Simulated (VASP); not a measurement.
A VASP 6.6.1 single-point calculation on GaP

INCAR

```
ISMEAR = -1
ALGO = All
ISIF = 2
LREAL = .FALSE.
GGA = PE
NELM = 120
ENCUT = 520
NBANDS = 16
IBRION = -1
LASPH = .TRUE.
LCHARG = .FALSE.
PREC = Accurate
SIGMA = 0.02
LWAVE = .FALSE.
EDIFF = 0.0001
NSW = 0
```

KPOINTS

```
KPOINTS created by Atomic Simulation Environment
0
Monkhorst-Pack
8 8 8
0 0 0
```

POSCAR

```
Ga P
 1.0000000000000000
    -0.0272539929000000    2.6981453016999999    2.6981453016999999
     2.6981453016999999   -0.0272539929000000    2.6981453016999999
     2.6981453016999999    2.6981453016999999   -0.0272539929000000
 Ga  P
   1   1
Cartesian
 -0.0038521685336809 -0.0038521685336809 -0.0038521685336809
  1.3461113211586810  1.3461113211586810  1.3461113211586806
```

The recommended PBE PAW datasets give the neutral cell 18 valence electrons.

Command

```
mpirun -np 1 vasp_std
```

OSZICAR

```
N       E                     dE             d eps       ncg     rms           ort
DAV:   1     0.822974520812E+02    0.82297E+02   -0.92635E+03   960   0.189E+03
DAV:   2    -0.287238678587E+01   -0.85170E+02   -0.80287E+02   960   0.314E+02
DAV:   3    -0.927312103873E+01   -0.64007E+01   -0.63774E+01   960   0.669E+01
DAV:   4    -0.937568846124E+01   -0.10257E+00   -0.10253E+00   960   0.906E+00
DAV:   5    -0.937767639013E+01   -0.19879E-02   -0.19878E-02   960   0.114E+00
SDA:   6    -0.879924796441E+01    0.57843E+00   -0.19878E-02   960   0.110E+01   0.000E+00
CGA:   7    -0.903053468743E+01   -0.23129E+00   -0.23121E+00   960   0.268E+00   0.458E-02
CGA:   8    -0.908985478304E+01   -0.59320E-01   -0.59335E-01   960   0.372E-01  -0.351E-03
CGA:   9    -0.910002201784E+01   -0.10167E-01   -0.10173E-01   960   0.123E-01  -0.642E-04
CGA:  10    -0.910361856362E+01   -0.35965E-02   -0.35994E-02   960   0.166E-02  -0.357E-04
CGA:  11    -0.910411407906E+01   -0.49552E-03   -0.49575E-03   960   0.557E-03  -0.292E-05
CGA:  12    -0.910425729297E+01   -0.14321E-03   -0.14311E-03   960   0.616E-04   0.328E-05
CGA:  13    -0.910427826154E+01   -0.20969E-04   -0.20785E-04   960   0.219E-04   0.173E-05
   1 F= -.91042783E+01 E0= -.91042783E+01  d E =-.506665E-12
```

From OUTCAR

```
k-points           NKPTS =     60   k-points in BZ     NKDIM =     60   number of bands    NBANDS=     16

   NELECT =      18.0000    total number of electrons

   dimension x,y,z NGX =    28 NGY =   28 NGZ =   28
   dimension x,y,z NGXF=    56 NGYF=   56 NGZF=   56

  energy-cutoff  :      520.00
  volume of cell :       39.88
      direct lattice vectors                 reciprocal lattice vectors
    -0.027253993  2.698145302  2.698145302    -0.182528090  0.184390622  0.184390622
     2.698145302 -0.027253993  2.698145302     0.184390622 -0.182528090  0.184390622
     2.698145302  2.698145302 -0.027253993     0.184390622  0.184390622 -0.182528090

 k-points in reciprocal lattice and weights: KPOINTS created by Atomic Simulation Env
   0.06250000  0.06250000  0.06250000       0.004
   0.18750000  0.06250000  0.06250000       0.012
   0.31250000  0.06250000  0.06250000       0.012
   0.43750000  0.06250000  0.06250000       0.012
  -0.43750000  0.06250000  0.06250000       0.012
  -0.31250000  0.06250000  0.06250000       0.012
  -0.18750000  0.06250000  0.06250000       0.012
  -0.06250000  0.06250000  0.06250000       0.012
   ...

 E-fermi :   5.1658

 k-point     1 :       0.0625    0.0625    0.0625
  band No.  band energies     occupation
      1      -9.7755      2.00000
      2      -9.7687      2.00000
      3      -9.7687      2.00000
      4      -9.6662      2.00000
      5      -9.6662      2.00000
      6      -7.7464      2.00000
      7       4.3287      2.00000
      8       4.6980      2.00000
      9       4.6980      2.00000
     10       7.0423      0.00000
     11       8.7378      0.00000
     12       8.7378      0.00000
     13       8.9336      0.00000
     14      13.9629      0.00000
     15      14.3734      0.00000
     16      14.3734      0.00000

 k-point     2 :       0.1875    0.0625    0.0625
  band No.  band energies     occupation
      1      -9.7940      2.00000
      2      -9.7636      2.00000
      3      -9.7611      2.00000
      4      -9.6681      2.00000
      5      -9.6644      2.00000
      6      -7.4738      2.00000
      7       2.6872      2.00000
      8       4.1271      2.00000
      9       4.5910      2.00000
     10       7.5536      0.00000
     11       8.9689      0.00000
     12       9.0164      0.00000
     13       9.9965      0.00000
     14      13.3847      0.00000
     15      14.1801      0.00000
     16      15.0386      0.00000

 k-point     3 :       0.3125    0.0625    0.0625
  band No.  band energies     occupation
      1      -9.8246      2.00000
      2      -9.7530      2.00000
      3      -9.7514      2.00000
      4      -9.6677      2.00000
      5      -9.6617      2.00000
      6      -6.8414      2.00000
      7       0.5041      2.00000
      8       3.6387      2.00000
      9       4.1731      2.00000
     10       7.2645      0.00000
     11       9.4677      0.00000
     12       9.7224      0.00000
     13      11.3614      0.00000
     14      13.2880      0.00000
     15      14.6456      0.00000
     16      15.1904      0.00000

 ...

  Total        0.9527643      0.9527643      0.9527643      0.1712329      0.1712329      0.1712329
  in kB       38.2771325     38.2771325     38.2771325      6.8792492      6.8792492      6.8792492
  external PRESSURE =      38.2771325 kB  Pullay stress =       0.0000000 kB

 POSITION                                       TOTAL-FORCE (eV/Angst)
 -----------------------------------------------------------------------------------
      5.36518      5.36518      5.36518        -0.006241     -0.006241     -0.006241
      1.34611      1.34611      1.34611         0.006241      0.006241      0.006241
 -----------------------------------------------------------------------------------
    total drift:                                0.000035      0.000035      0.000035

  FREE ENERGIE OF THE ION-ELECTRON SYSTEM (eV)
  ---------------------------------------------------
  free  energy   TOTEN  =        -9.1042782615 eV

  energy  without entropy=       -9.1042782615  energy(sigma->0) =       -9.10427826
```

It converged. Results: gap between bands v and c on the k mesh 1.71 eV; least direct gap on the k mesh 2.34 eV; pressure 3.8 GPa. Band v is the last that the valence electrons fill when counted band by band, and c is the next.

These settings aren't sound, so the numbers aren't properties of the crystal. The shifted mesh misses Γ, so a band edge there is missed.

On sound settings PBE gives a gap of 1.49 eV on its mesh and a pressure of 3.8 GPa for the intended cell.

The run took about 27 s on one core of a shared host (Intel Xeon Platinum 8488C) and held 0.21 GiB at most.
